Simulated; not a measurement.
The calculation used an electronic-structure code, DFT PBE, scalar-relativistic, plane waves, PAW. All cells share a 420 eV cutoff and Γ-centred k meshes spaced at most about 0.3 Å⁻¹ (about 0.25 or finer for metals, 2π included). No spin polarisation.

All energies are static (0 K, no zero-point motion).

Two forms of Al4Cl were relaxed alike.

A.

```xyz
5
Lattice="4.8908 0.0000 0.0000 0.0000 4.8908 0.0000 0.0000 0.0000 4.8908" Properties=species:S:1:pos:R:3 pbc="T T T"
Al    0.0000    0.0000    0.0000
Al    2.4454    2.4454    0.0000
Al    2.4454    0.0000    2.4454
Al    0.0000    2.4454    2.4454
Cl    2.4454    2.4454    2.4454
```

B.

```xyz
5
Lattice="5.0805 0.0000 0.0000 0.0000 5.0805 0.0000 0.0000 0.0000 5.0805" Properties=species:S:1:pos:R:3 pbc="T T T"
Al    2.5403    2.5403    2.5403
Al    0.0000    2.5403    2.5403
Al    2.5403    0.0000    2.5403
Al    2.5403    2.5403    0.0000
Cl    0.0000    0.0000    0.0000
```

Question: Which placement of the atoms is lower in energy, and by how much?

Answer: B is lower, by 275 meV/atom. The two share one framework of sites and differ in which element sits where. A has space group Pm-3m (No. 221), 23.4 Å³/atom and no gap on its mesh; B has space group Pm-3m (No. 221), 26.2 Å³/atom and no gap. Counting Al atoms around Cl (those within 1.25 times the shortest such distance or 1.15 times the sum of covalent radii, 1.27 where that leaves under three; a plus sign parts nearer from farther groups; the shortest distance is added where it exceeds 1.18 times the sum of covalent radii), A has Cl 6 and B has Cl 12+8 from 3.6 Å. The lower one is the more open, so pressure narrows the difference. Even the lower one lies +0.42 eV/atom against the reference forms of the elements (uncorrected), so neither is stable at this level. In A, Al on a site of symmetry m-3m has 12 Al at 3.46 Å (long against covalent radii, as for large ions); Al on a site of symmetry 4/mmm has 2 Cl at 2.45 Å and 12 Al at 3.46 Å; around Cl lie 6 Al at 2.45 Å. In B, Al on a site of symmetry m-3m has 6 Al at 2.54 Å; Al on a site of symmetry 4/mmm has 2 Al at 2.54 Å, 4 Cl at 3.59 Å and 8 Al at 3.59 Å; around Cl lie 12 Al at 3.59 Å (long against covalent radii, as for large ions). Both come from invented guesses. The lowest form computed isn't among them: it has space group I4/mmm (No. 139), 20.4 Å³/atom and lies 0.36 eV/atom below the best shown.
